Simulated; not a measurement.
AlAs in the zincblende structure, relaxed with r2SCAN: space group F-43m (No. 216), cubic; conventional cell a = 5.678 Å, 22.88 Å³ an atom. Al is surrounded by 4 As at 2.46 Å; As is surrounded by 4 Al at 2.46 Å. It was then strained (isotropic on every length). Unstrained, HSE06 gives 2.093 eV (Γ → X, 6×6×6 mesh), and the band edges keep their places in every row. Stress is positive in compression. The values are computed, spin-unpolarised, and not measurements.

```csv
strain (%),ln(V/V₀),"ΔE_g, HSE06 (eV)","Δpressure, r2SCAN (GPa)"
-4.0,-0.1225,-0.226,+12.00
-3.0,-0.0914,-0.163,+8.40
-2.0,-0.0606,-0.104,+5.23
-1.56,-0.0472,-0.080,+3.95
-1.0,-0.0302,-0.050,+2.44
+0.5,+0.0150,+0.024,-1.10
```

(1) Fit ΔE_g = a x + b x² to these rows by least squares, with x = ln(V/V₀).

(2) Fit the change of pressure in the same way.

(3) Predict the withheld row at -2.66 % (x = -0.0809).

Answers

(1) The normal equations take Σx² = 3.040e-02, Σx³ = -2.954e-03, Σx⁴ = 3.143e-04, ΣxΔE = 5.453e-02 and Σx²ΔE = -5.353e-03, and give a = +1.60 eV, b = -2.0 eV; the largest residual is 0.000 eV. a is the volume deformation potential of this gap.

(2) Δpressure = -74.9 x + (187) x² GPa. So B₀ = 74.9 GPa and B′ ≈ 2 × 187/74.9 = 5.0; two terms over so wide a range bias B₀ by a few per cent and B′ by more; the gap's pressure coefficient at zero is −a/B₀ = -21 meV/GPa, with HSE06's a and r2SCAN's B₀.

(3) ΔE_g ≈ +1.60 × (-0.0809) + (-2.0) × (-0.0809)² = -0.143 eV, and Δpressure ≈ +7.28 GPa. The runs give -0.142 eV and +7.27 GPa, off by +0.001 eV and -0.01 GPa.

Spin-orbit coupling is left out.

The meshes of the hybrids are coarse, so their gaps aren't converged to the digits shown.

Wall times with 2 atoms in the input: r2SCAN single point (8 runs), 1.3 to 2.2 s each on 2 to 4 threads; HSE06 single point (8 runs), 16 to 41 s each on 2 to 4 threads, plus one NVIDIA H100 GPU for 5 of the runs. They ran on 2 to 4 threads of various AMD EPYC, Arm Neoverse and Intel Xeon processors (where recorded), plus one NVIDIA H100 GPU for 5 of the runs. The times give a sense of scale, and aren't a controlled comparison. Some hosts were shared, and the program was a development build.
